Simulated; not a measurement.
The computed numbers are results of PBEsol, scalar-relativistic (no spin polarisation) in a plane-wave PAW code at 600 eV, 6×6×6 k-mesh, Gaussian smearing of 0.05 eV. The datasets are the program's generated set soft_2.

A compound InX has these computed properties.

```
Space group                                           : Cmcm (No. 63)
Conventional cell                                     : a = 4.818 Å, b = 12.657 Å, c = 4.764 Å, α = 90.00°, β = 90.00°, γ = 90.00°
Volume                                                : 36.32 Å³/atom
Band gap                                              : 0.54 eV (band path included; the mesh alone gives 0.66 eV)
Smallest direct gap                                   : 0.56 eV
Formation energy from the elements (0 K, uncorrected) : -0.32 eV/atom
```

Sites: In on 4c, X on 4c.

Task: Which element is X?
A. Fr
B. At
C. Bi

Result: B. X is At, so the compound is InAt.

The cell came from substitution into a structure type; whether the compound takes it is for experiment to say.

Semilocal functionals underestimate band gaps, commonly by a third or more. No spin–orbit coupling, a notable omission for heavy elements. The cutoff lies a little under the one recommended for one of the datasets.

The PBEsol single point behind this (4 atoms in its input) took 36 s of wall time on 4 threads of Arm Neoverse V2, with a peak memory of 1.5 GiB. Command: `dft run input.yaml --threads 4 --pin off --max-ram 4096MiB --backend cpu --events-out ev --progress --plain --runs-dir out`. The host was shared, so the time is rough. The program was a development build.
